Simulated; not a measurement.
A relaxed cell of GaRhC₆N₆ is given with its symmetry left out. The cell was found from a structure generator's guess, not taken from experiment.

All numbers below come from an electronic-structure code, DFT PBE, scalar-relativistic, plane waves, PAW. Cutoff 420 eV, Γ-centred mesh, Gaussian smearing, no spin polarisation.

```
CELL_PARAMETERS angstrom
0.00000 5.20176 5.20176
5.20176 0.00000 5.20176
5.20176 5.20176 0.00000
ATOMIC_POSITIONS crystal
Ga 0.50000 0.50000 0.50000
Rh 0.00000 0.00000 0.00000
C 0.80733 0.19267 0.19267
C 0.19267 0.80733 0.19267
C 0.19267 0.19267 0.80733
C 0.19267 0.80733 0.80733
C 0.80733 0.19267 0.80733
C 0.80733 0.80733 0.19267
N 0.69562 0.30438 0.30438
N 0.30438 0.69562 0.30438
N 0.30438 0.30438 0.69562
N 0.30438 0.69562 0.69562
N 0.69562 0.30438 0.69562
N 0.69562 0.69562 0.30438
```

Energies over the elements count from the elements' standard structures at the same level (N₂ as a molecule), with no fitted energy shifts.

(1) Find its symmetry and describe it.

(2) How far does it lie from the elements in energy?

(3) Is it a metal?

(4) From what recipe could a structure generator have reached it?

## Answers

(1) Fm-3m (No. 225). Conventional cell: a = 10.404 Å. Ga has 6 N at 2.04 Å; Rh has 6 C at 2.00 Å; around C lie 1 N at 1.16 Å and 1 Rh at 2.00 Å; around N lie 1 C at 1.16 Å and 1 Ga at 2.04 Å.

(2) +0.210 eV/atom. A positive value: parting into the elements would lower its energy.

(3) No, the gap on the 4×4×4 mesh is 5.07 eV.

(4) One such recipe: cyanide-bridged rock-salt net of two metals, 0 guest cations a cell (Fm-3m, No. 225). Other recipes can lead to the same cell.

The last run used a 4×4×4 mesh for its 14-atom cell and Gaussian smearing of 0.02 eV. Kohn–Sham gaps at this level usually fall short of measured ones. The reference form of C is held partly by dispersion forces, which this level lacks. A structure relaxed within its symmetry needn't be a true minimum.

Wall time of the runs with 14 atoms in the input, where recorded: PBE single point, 18 s; PBE cell relaxation (2 runs), 27 to 67 s each. They ran on one thread of AMD EPYC 7B13 (Zen 3). Launch command: `dft run input.yaml --threads 1 --pin off --max-ram 2560MiB --backend cpu --events-out ev --progress --plain --runs-dir out`. Each time covers all that its run computed. The hosts were shared, so the times are rough. The program was a development build.
